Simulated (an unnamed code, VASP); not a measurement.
# SiC in VASP and in the unnamed code

Contents of INCAR:

```
PREC = Accurate
ENCUT = 600
EDIFF = 1E-6
ISMEAR = 0
SIGMA = 0.1
LREAL = False
LASPH = True
NELM = 100
ALGO = Normal
ISIF = 3
LWAVE = False
LCHARG = False
GGA = PE
IBRION = 2
NSW = 90
EDIFFG = -0.04
```

File KPOINTS:

```
Automatic mesh
0
Gamma
  12 12 4
```

POSCAR

```
SiC
1.0
    2.1044403100      0.0000000000      0.0000000000
   -1.0522201500      1.8224987700      0.0000000000
    0.0000000000      0.0000000000      7.3031734000
Si C
1 1
Direct
    0.3333333300      0.6666666700      0.0000000000
    0.6666666700      0.3333333300      0.0000000000
```

Input for the unnamed code:

```yaml
crystal:
  lattice:
    - [2.10444031, 0.0, 0.0]
    - [-1.05222015, 1.82249877, 0.0]
    - [0.0, 0.0, 7.3031734]
  atoms:
    - { symbol: Si, position: [0.33333333, 0.66666667, 0.0] }
    - { symbol: C, position: [0.66666667, 0.33333333, 0.0] }
basis:
  ecutwfc: 420
kpoints:
  mp_grid: { grid: [12, 12, 4] }
hamiltonian:
  xc: pbe
scf:
  occupations: { method: gaussian, width: 0.1 }
  lower_state_search: "off"
output:
  forces: true
  stress: true
  eigenvalues: true
relax:
  adjacent_minimum: "off"
  f_tol: 0.04
  max_steps: 70
  cell: { stress_tol: 0.4 }
```

Alike in both runs: task relaxation of cell and atoms; functional PBE; k mesh 12 × 12 × 4; occupations gaussian, width 0.1 eV; no spin polarisation.

|  | VASP | unnamed code |
| --- | --- | --- |
| version | VASP 6.6.1 | unnamed code |
| potentials or method | VASP PAW PBE potentials, release 64 (Si, C) | scalar-relativistic, plane waves, PAW |
| plane-wave cutoff (eV) | 600 | 420 |
| valence electrons in the cell | 8 | 8 |

|  | VASP | unnamed code | unnamed code less VASP |
| --- | --- | --- | --- |
| gap on the k mesh at the Fermi level, each at its own relaxed structure (eV) | 2.03 | 1.92 | -0.104 |
| relaxed volume (Å³/atom) | 19.28 | 19.25 | -0.032 |
| relaxed cell length with the largest relative difference (Å) | 4.704 | 4.637 | -0.0669 |
| energy change over the relaxation (meV/atom) | -16513 | -16789 | -276.0 |

Caveats: the volume moved by over 15 % (VASP). PBE gaps usually lie below the measured ones, often by a third to a half.

Time and hardware:

- unnamed code: 52 s of wall time on 1 thread of an Intel Xeon at 2.7 GHz, started by `dft run input.yaml --threads 1 --pin off --max-ram 2560MiB --backend cpu --events-out ev --progress --plain --runs-dir out`.

Each run was timed once on a host shared with other jobs, which can slow it. The unnamed code's time covers its whole relaxation, of 21 steps. The unnamed code was a development build.
